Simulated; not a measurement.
The elements of this relaxed trial crystal are hidden behind letters.

```
lattice vectors (Å)
   2.9830    0.0000    0.0000
  -1.4915    2.5833    0.0000
   0.0000    0.0000   14.0933
fractional positions
X 0.6667 0.3333 0.3358
X 0.6667 0.3333 0.6642
Z 0.0000 0.0000 0.8279
Z 0.6667 0.3333 0.0000
Z 0.0000 0.0000 0.1721
Z 0.0000 0.0000 0.5000
```

Computed with DFT PBE, scalar-relativistic, plane waves, PAW. Settings of the last relaxation (6-atom cell): 420 eV, 12×12×4 k points, Gaussian smearing of 0.10 eV, no spin polarisation.

* Space group: P-6m2 (No. 187)
* Conventional cell: a = 2.983 Å, c = 14.093 Å
* Volume per atom: 18.10 Å³
* Density: 5.09 g/cm³
* Formation energy: +0.05 eV/atom
* Gap on the 12×12×4 mesh of the 6-atom cell: 0 eV (a metal)

Energies are uncorrected and count from the elements' standard states at the same level.

Problem. X is a p-block element of period 3 and Z is a p-block element of period 4. Which elements are they?

Solution. X = Al, Z = Ga, so the formula is AlGa2. Density times volume gives a mean mass of 5.09 × 18.10/1.6605 = 55.5 u per atom, and this set has 55.5 u. Among the elements that the hints allow, noble gases aside, only these give it. Al is surrounded by 6 Ga at 2.88 Å and 6 Al at 2.98 Å; Ga on a site of symmetry 3m has 3 Al at 2.88 Å and 9 Ga at 2.98 Å; Ga on a site of symmetry -6m2 is surrounded by 12 Ga at 2.98 Å; 1 more site not described.

Symmetry constrained the relaxation, so the result can be a saddle point.

Wall-clock times with 6 atoms in the input, where recorded: PBE single point, 2.8 s; PBE cell relaxation, 23 s. They ran on 4 threads of Arm Neoverse N1. Launch command: `dft run input.yaml --threads 4 --pin off --max-ram 8192MiB --backend cpu --events-out ev --progress --plain --runs-dir out`. The times give a sense of scale, and aren't a controlled comparison. The hosts were shared, so the times are rough. The program was a development build.
